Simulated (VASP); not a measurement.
Cs2GeCl:

```
Cs Ge Cl
1.0
     5.27810    0.00000    0.00000
     0.00000    5.27810    0.00000
     0.00000    0.00000    4.99622
Cs Ge Cl
2 1 1
Direct
  0.00000 0.50000 0.50000
  0.50000 0.00000 0.50000
  0.50000 0.50000 0.00000
  0.00000 0.00000 0.00000
```

The cell was built by a generator and needn't be a form met in nature.

- Program: VASP 6.6.1
- Task: relaxation of cell and atoms
- Functional: LDA
- Potentials or basis: VASP PAW LDA potentials, release 64 (Cs_sv, Ge_d, Cl)
- Cutoff: 600 eV
- k mesh: 5 × 5 × 6
- Occupations: gaussian, width 0.05 eV
- Spin: no spin polarisation

At the start: pressure -1.1 GPa; volume 34.80 Å³/atom.

Question: How do energy, volume and symmetry change on relaxing?

Answer: Over 15 steps the energy falls by 197.4 meV/atom and the volume is 32.51 Å³/atom (-6.6 %); space group P4/mmm (No. 123, to 0.05 Å).

Step by step:
```tsv
step	energy change (eV)	largest force (eV/Å)	pressure (GPa)	volume (Å³)
1	0.0000	0.0000	-1.11	139.19
2	-0.1193	0.0000	-0.49	134.32
3	-0.3319	0.0000	2.49	119.43
4	-0.4302	0.0000	2.38	120.24
5	-0.6644	0.0000	1.71	121.91
6	-0.5896	0.0000	2.19	122.03
7	-0.7493	0.0000	1.47	122.48
8	-0.7545	0.0000	1.50	122.53
9	-0.7837	0.0000	0.59	126.86
10	-0.7891	0.0000	-0.01	130.41
11	-0.7892	0.0000	0.02	130.05
12	-0.7892	0.0000	0.08	129.66
13	-0.7892	0.0000	0.07	129.85
14	-0.7895	0.0000	0.02	129.96
15	-0.7897	0.0000	0.00	130.05
```

Final structure:
```yaml
crystal:
  lattice:
    - [5.98423, 0.00000, 0.00000]
    - [0.00000, 5.98423, 0.00000]
    - [0.00000, 0.00000, 3.63169]
  atoms:
    - { symbol: Cs, position: [0.00000, 0.50000, 0.50000] }
    - { symbol: Cs, position: [0.50000, 0.00000, 0.50000] }
    - { symbol: Ge, position: [0.50000, 0.50000, 0.00000] }
    - { symbol: Cl, position: [0.00000, 0.00000, 0.00000] }
```

Caveat: an odd number of electrons without spin polarisation forces a metal; a magnetic or distorted state may lie lower.

Cost: the LDA cell relaxation behind this (4 atoms in its input) took 12 min (wall time) on one MPI rank of Intel Xeon Platinum 8375C (Ice Lake). Command: `mpirun -np 1 vasp_std > vasp.out`. The host was shared, so the time is rough.
